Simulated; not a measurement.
# TlI: energy above given cell and pressure as volume ratio varies

Plane-wave density functional theory, PAW datasets, Gaussian smearing 0.05 eV: equation of state, the given cell scaled in volume with shape and atoms relaxed at each volume. The results are calculated, by an electronic-structure code.

The cell before it is scaled or strained (space group Pm-3m, No. 221):
```
TlI
1.0
      4.2450     0.0000     0.0000
      0.0000     4.2450     0.0000
      0.0000     0.0000     4.2450
Tl I
1 1
Direct
  0.00000 0.00000 0.00000
  0.50000 0.50000 0.50000
```

Settings of every row: paw set soft_2; functional r2SCAN; spin treatment none; moment partition spheres; spin axis none; wave cutoff 500 eV; k mesh 6x6x6; symmetry use detected.

Atom hubbard u: 0 on all atoms.

Limits: no spin-orbit coupling, which can matter with elements this heavy.

```csv
row,volume ratio,V (Å³/atom),energy above given cell (meV per atom),pressure (GPa)
1,0.96,36.716,4.21,0.912
2,0.98,37.481,?,?
3,1,38.246,0,0.005
4,1.02,39.011,0.9,-0.373
5,1.04,39.776,3.49,-0.707
6,1.07,40.924,10.15,-1.138
```

Question: what energy above given cell and pressure should row 2 give?

Worked fit of energy above given cell. Take u = (V_r/V)^(2/3) − 1 with V_r = 39.011 Å³ an atom, which is twice the finite (Eulerian) strain; such expansions in the strain, on which the Birch-Murnaghan equation of state is built, carry the rest volume and the bulk modulus. The shown rows have u = 0.04125, 0.01329, 0, -0.01286, -0.03141. Least squares give energy above given cell = 0.891 − 132.97 × u + 5168.1 × u² meV per atom; a straight line predicts inner rows, each left out in turn, worse (root mean square 3.3 against 0.047 meV per atom). The rows lie off it by 0.01, -0.04, 0.01, 0.03, -0.02. Its lowest point lies at u = 0.0129, or V = 38.27 Å³ an atom, and the curvature there gives the bulk modulus with shape and atoms relaxed, B = (4/9)(1 + u)² E″(u)/V = 19.7 GPa. The withheld row has u = 0.02703, so the fit gives 0.891 − 132.97 × (0.02703) + 5168.1 × (0.02703)² = 1.07 meV per atom.

The calculation gave 1.02 meV per atom. The fit lies 0.05 meV per atom (4.9 % of the value, 0.49 % of the column's range) above it; its largest miss of a shown row is 0.04 meV per atom.

Worked fit of pressure. Take u = (V_r/V)^(2/3) − 1 with V_r = 39.011 Å³ an atom, which is twice the finite (Eulerian) strain; such expansions in the strain, on which the Birch-Murnaghan equation of state is built, carry the rest volume and the bulk modulus. The shown rows have u = 0.04125, 0.01329, 0, -0.01286, -0.03141. Least squares give pressure = −0.373 + 27.279 × u + 93.69 × u² GPa; a straight line predicts inner rows, each left out in turn, worse (root mean square 0.06 against 0.0016 GPa). The rows lie off it by 0.000, -0.001, 0.000, 0.001, -0.001. The pressure vanishes at u = 0.0131, or V = 38.26 Å³ an atom, and there the bulk modulus with shape and atoms relaxed is B = −V dP/dV = (2/3)(1 + u) dP/du = 20.1 GPa. The withheld row has u = 0.02703, so the fit gives −0.373 + 27.279 × (0.02703) + 93.69 × (0.02703)² = 0.433 GPa.

The calculation gave 0.431 GPa. The fit lies 0.002 GPa (0.098 % of the column's range) above it; its largest miss of a shown row is 0.001 GPa.

Cost: 6 of the runs behind this (r2SCAN single point; inputs of 2 atoms) took 2.9 to 14 s of wall time each (median 3 s), on 2 threads of Arm Neoverse V1. Launch command: `dft run input.yaml --threads 2 --pin off --max-ram 2662MiB --backend cpu --events-out ev --progress --plain --runs-dir out`. The hosts were shared with other jobs. The program was a development build.
